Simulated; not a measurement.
The calculation used DFT PBE, scalar-relativistic, plane waves, PAW. Settings: cutoff 420 eV, Γ-centred meshes spaced at most about 0.3 Å⁻¹, and about 0.25 Å⁻¹ or finer for metals (2π included), Gaussian smearing. No spin polarisation.

Each guess is relaxed in cell and atoms at zero pressure, on a coarse mesh first where it starts far from rest and then on a converged one. The steps can't lower the symmetry of the start, but it can rise. Energies are static (0 K, no zero-point motion).

Two unrelaxed guesses for Y3Ge2F:

Guess 1.

```
CELL_PARAMETERS angstrom
3.65525 0.00000 0.00000
-1.82763 3.16554 0.00000
0.00000 0.00000 9.33067
ATOMIC_POSITIONS crystal
Y 0.33333 0.66667 0.66500
Y 0.66667 0.33333 0.33500
Y 0.00000 0.00000 0.00000
Ge 0.33333 0.66667 0.16470
Ge 0.66667 0.33333 0.83530
F 0.00000 0.00000 0.50000
```

Guess 2.

```
CELL_PARAMETERS angstrom
5.82212 0.00000 0.00000
-2.91106 5.04210 0.00000
0.00000 0.00000 4.39214
ATOMIC_POSITIONS crystal
Y 0.50000 0.00000 0.50000
Y 0.00000 0.50000 0.50000
Y 0.50000 0.50000 0.50000
Ge 0.33333 0.66667 0.00000
Ge 0.66667 0.33333 0.00000
F 0.00000 0.00000 0.00000
```

Question: Where do they end, and which end is lower?

Answer: Guess 1 ends lower, by 0.66 eV/atom. Guess 1: P-3m1 at 18.0 Å³/atom → P-3m1 at 22.8 Å³/atom; Guess 2: P6/mmm at 21.5 Å³/atom → P6/mmm at 30.8 Å³/atom. The shortest distance is 2.78 Å (Y–F) in the end of guess 1 and 2.88 Å (Y–Ge) in the end of guess 2. End of guess 1. Conventional cell: a = 4.185 Å, c = 9.034 Å. Around Y on a site of symmetry 3m lie 3 F at 2.78 Å and 3 Ge at 2.81 Å; Ge has 6 Y at 2.81–2.96 Å; F is surrounded by 6 Y at 2.78 Å; 1 more site not described. End of guess 2. Conventional cell: a = 7.479 Å, c = 3.810 Å. Around Y lie 4 Ge at 2.88 Å, 6 Y at 3.74–3.81 Å and 4 F at 4.20 Å; around Ge lie 6 Y at 2.88 Å, 2 Ge at 3.81 Å, 3 Ge at 4.32 Å and 3 F at 4.32 Å; F has 2 F at 3.81 Å, 12 Y at 4.20 Å and 6 Ge at 4.32 Å (long against the sum of covalent radii).

Ends held by symmetry can be saddle points.
